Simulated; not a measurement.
Computed with an electronic-structure code, DFT PBE, scalar-relativistic, plane waves, PAW. Settings: cutoff 420 eV, Γ-centred meshes spaced at most about 0.3 Å⁻¹, and about 0.25 Å⁻¹ or finer for metals (2π included), Gaussian smearing. Spin is collinear.

Temperature and zero-point effects are left out.

Compare these two cells of MnSi₄, each relaxed at this level.

A. (parallel moments up to 0.8 μB)

```
CELL_PARAMETERS angstrom
-2.29252 2.29252 3.67144
2.29252 -2.29252 3.67144
2.29252 2.29252 -3.67144
ATOMIC_POSITIONS crystal
Mn 0.00000 0.00000 0.00000
Si 0.69046 0.69046 0.00000
Si 0.50000 0.00000 0.50000
Si 0.00000 0.50000 0.50000
Si 0.30954 0.30954 0.00000
```

B. (parallel moments up to 2.5 μB)

```
CELL_PARAMETERS angstrom
2.62645 0.00000 0.00000
-1.31323 2.27458 0.00000
0.00000 0.00000 12.41338
ATOMIC_POSITIONS crystal
Mn 0.00000 0.00000 0.00000
Si 0.00000 0.00000 0.40004
Si 0.00000 0.00000 0.59996
Si 0.00000 0.00000 0.80427
Si 0.00000 0.00000 0.19573
```

Question: Which would you expect to be lower, and how large is the difference?

Answer: They are level within the accuracy (5 meV/atom apart, with B the lower in these runs). A has space group I4/mmm (No. 139), 15.4 Å³/atom and no gap on its mesh; B has space group P6/mmm (No. 191), 14.8 Å³/atom and no gap. Counting Si atoms around Mn (those within 1.25 times the shortest such distance or 1.15 times the sum of covalent radii), A has Mn 6 and B has Mn 2. B holds Si–Si nets (shortest 2.48 Å); in A the shortest Si–Si distance is 2.69 Å, near bonding range too. Even the lower one lies +0.46 eV/atom against the reference forms of the elements (uncorrected), so neither is stable at this level. In A, Mn is surrounded by 6 Si at 2.27–2.29 Å; Si on a site of symmetry 4mm has 1 Mn at 2.27 Å and 5 Si at 2.69–2.80 Å; around Si on a site of symmetry mmm lie 2 Mn at 2.29 Å and 4 Si at 2.69 Å. In B, around Mn lie 2 Si at 2.43 Å and 6 Mn at 2.63 Å; around Si on its first site lie 8 Si at 2.48–2.63 Å; Si on its second site has 1 Mn at 2.43 Å and 7 Si at 2.54–2.63 Å. Both come from invented guesses. The lowest form computed isn't among them: it has space group Im-3m (No. 229), 14.9 Å³/atom and lies 0.35 eV/atom below the best shown.

For metals, differences of a few meV/atom aren't resolved. The magnetic state reached may not be the lowest. Cells relaxed within their symmetry can be saddle points. Some structure types and database cells were kept out of the candidates from the start, so a known form may be missing.
